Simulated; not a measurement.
## Notes on YbHF$_{2}$

```xyz
8
Lattice="6.0891 0.1069 0.0508 0.0652 3.8740 0.1406 -1.4291 0.1326 4.1118" Properties=species:S:1:pos:R:3 pbc="T T T"
F     2.4287    3.0798    3.2285
F     2.2774    1.0371    1.0987
Yb    0.7323    2.9614    1.4858
Yb    3.9826    1.1235    2.8373
F    -0.7323    3.0360    3.2824
F     5.4625    1.1060    1.0403
H     2.1608    3.1145    4.1854
H     2.5489    1.0001    0.1208
```

Level: PBE, collinear spin; 420 eV; 3×5×5 (shifted by 0.5, 0.5, 0 steps) mesh; fermi-dirac occupations (width 0.1 eV); the program, fixed geometry.

The state carries no moments; the state need not be the lowest.

Stress: The pressure is 11.8 GPa (compression positive), so with the atoms held at these fractions the cell would first expand; the forces are large, so a full relaxation may end otherwise. The principal stresses 7.5, 11.4, 16.6 GPa differ, so its shape would change too.
Formation energy: -1.90 eV an atom against the elements' usual phases (free molecules for gases, crystals otherwise, with no correction for O₂ or N₂), so it is bound against them; other compounds may still compete. Relaxing would lower it.
Electronic structure: It is a metal, with about 2.2 states/eV a cell as the mean within 0.25 eV of the Fermi level, mostly Yb d (45 %), H s (16 %) and Yb f (15 %).
Charges: Bader charges in e: Yb +1.58, H +0.22 to +0.27, F -0.93 to -0.90. In the mean Yb gives up most and F takes most.
Forces: The largest is on F1: 2.79 eV/Å, components (1.34, -0.32, -2.43). It makes 166° with the line to a nearest neighbour, H7 at 0.99 Å, pointing away from it.

Origin: a cell with some sites substituted, so it need not be a known compound. Caveats: the input typed no starting moments; the k mesh is coarse if the cell is a metal; atoms or cell far from equilibrium; f levels without a U or exact exchange are poorly placed.

Cost: the run behind this (8 atoms in its input) took 3 min (wall time) on one thread (processor not recorded). The program was a development build.
